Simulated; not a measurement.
# Two states of NiCl₂

```yaml
crystal:
  lattice:
    - [5.53936, 0.00000, 0.00000]
    - [0.00000, 5.53936, 0.00000]
    - [0.00000, 0.00000, 3.64131]
  atoms:
    - { symbol: Ni, position: [0.00000, 0.00000, 0.00000] }
    - { symbol: Ni, position: [0.50000, 0.50000, 0.50000] }
    - { symbol: Cl, position: [0.30400, 0.30400, 0.00000] }
    - { symbol: Cl, position: [0.69600, 0.69600, 0.00000] }
    - { symbol: Cl, position: [0.80400, 0.19600, 0.50000] }
    - { symbol: Cl, position: [0.19600, 0.80400, 0.50000] }
```

Level: PBE, with U_eff = 4.76 eV on Ni d (all-electron-ortho-atomic projectors); 420 eV; 4×4×7 Γ-centred mesh; fermi-dirac occupations (width 0.1 eV); the program, fixed geometry.

State A: Ni1 up, Ni2 up (collinear spin). State B: Ni1 down, Ni2 up (collinear spin).

**Question.** Which state is lower, and how do they differ?

**Answer.** State B is lower by 21.6 meV an atom at zero smearing.

```json
{"state": "A", "free energy (meV/atom)": "21.5", "largest moment in a small sphere (μB)": "1.66", "net moment (μB/cell)": "4.00", "gap on mesh (eV)": "1.73", "pressure (GPa)": "5.4", "largest force (eV/Å)": "0.07"}
{"state": "B", "free energy (meV/atom)": "0.0", "largest moment in a small sphere (μB)": "1.60", "net moment (μB/cell)": "0.00", "gap on mesh (eV)": "2.10", "pressure (GPa)": "4.8", "largest force (eV/Å)": "0.07"}
```

Origin: a known structure type with other elements, at an estimated volume, so it need not be a known compound. Caveats: gaps of Fe, Co and Ni magnets come out low on these datasets; an odd or shifted mesh can miss the band edges, so this level's true gap may be smaller.

Cost: of two timed runs behind this (inputs of 6 atoms), the shorter took 41 s of wall time and the longer 48 s, on one thread (processor not recorded). The program was a development build.
